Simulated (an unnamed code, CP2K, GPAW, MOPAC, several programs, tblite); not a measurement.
What each method gives for ZnBr2 (2H-MoS2 type)

ZnBr2 in the 2H-MoS2-type structure, relaxed with r2SCAN+rVV10 in the unnamed code, was computed with several methods. The symmetry is P6_3/mmc (No. 194, hexagonal); a = 3.628 Å, c = 13.109 Å in the conventional setting, 24.90 Å³ an atom. Zn is surrounded by 6 Br at 2.66 Å; Br is surrounded by 3 Zn at 2.66 Å. The cell comes from a prototype generator: it can be a known phase or a hypothetical one. Spin polarisation is off.

```cif
data_structure
_symmetry_space_group_name_H-M 'P6_3/mmc'
_symmetry_Int_Tables_number 194
_cell_length_a 3.6276
_cell_length_b 3.6276
_cell_length_c 13.1095
_cell_angle_alpha 90.000
_cell_angle_beta 90.000
_cell_angle_gamma 120.000
_cell_volume 149.40
loop_
_atom_site_label
_atom_site_type_symbol
_atom_site_symmetry_multiplicity
_atom_site_Wyckoff_symbol
_atom_site_fract_x
_atom_site_fract_y
_atom_site_fract_z
_atom_site_occupancy
Zn1 Zn 2 c 0.33333 0.66667 0.25000 1
Br1 Br 4 f 0.66667 0.33333 0.37453 1
```

Gaps and times are for a single point on this cell; volume and bulk modulus come from each method's own relaxation or energy curve at fixed shape, which is too stiff where a cell has free coordinates or axes. Times are rough, from shared hosts (Arm Neoverse V1), and each method has its own mesh and cell size. A double dagger marks a value from a curve with shape and coordinates held. A star marks a curve whose lowest point is an end point. PM6 (MOPAC), PM7 (MOPAC), GFN1-xTB (tblite), GFN2-xTB (tblite) treat a cluster of cells at its zone centre, which samples few k points: where these miss a band edge, the gap comes out too large for that reason alone. Gaps from k meshes are read at a limited set of points (mesh, symmetry points, PBE's band edges), so each method's own least gap may be somewhat smaller. xTB and the PM methods were fitted mostly to molecules, and can miss a solid's gap by electronvolts. Minimal bases can be far off for gaps. Curves at held shape can't give the bulk modulus of a layered or molecular crystal, so none is listed. GLLB-SC's gap includes the derivative discontinuity. d marks a direct gap, i an indirect one (no mark: not told apart), a dash a value that wasn't computed or didn't pass its checks.

```tsv
method	kind	gap (eV)	own volume (Å³/atom)	bulk modulus (GPa)	atoms computed	processor time
GFN1-xTB (tblite)	tight binding	2.85	–	–	54	–
light PBE (260 eV, its own mesh)	light plane-wave	2.36 d	–	–	6	3.3 s
GFN2-xTB (tblite)	tight binding	3.99	27.63*‡	–	54	–
PM7 (MOPAC)	semi-empirical	7.40	25.97‡	–	54	–
PM6 (MOPAC)	semi-empirical	4.94	–	–	54	–
PBE/SZV (CP2K)	small basis	2.60 d	–	–	6	–
PBE	semilocal	2.31 d	–	–	6	14 s
r2SCAN	semilocal	2.90 d	–	–	6	31 s
PBE/DZVP (CP2K)	small basis	2.34 d	26.52‡	–	6	–
GLLB-SC (GPAW)	model potential	3.84	–	–	6	–
```

Against r2SCAN (2.90 eV) the nearest gap at the points sampled is that of GFN1-xTB (tblite) (-0.05 eV) and the farthest that of PM7 (MOPAC) (+4.50 eV). r2SCAN is only a yardstick of convenience: semilocal gaps usually lie below measured ones, which GLLB-SC and hybrids aim to mend.

The runs are scalar-relativistic, without spin-orbit coupling.
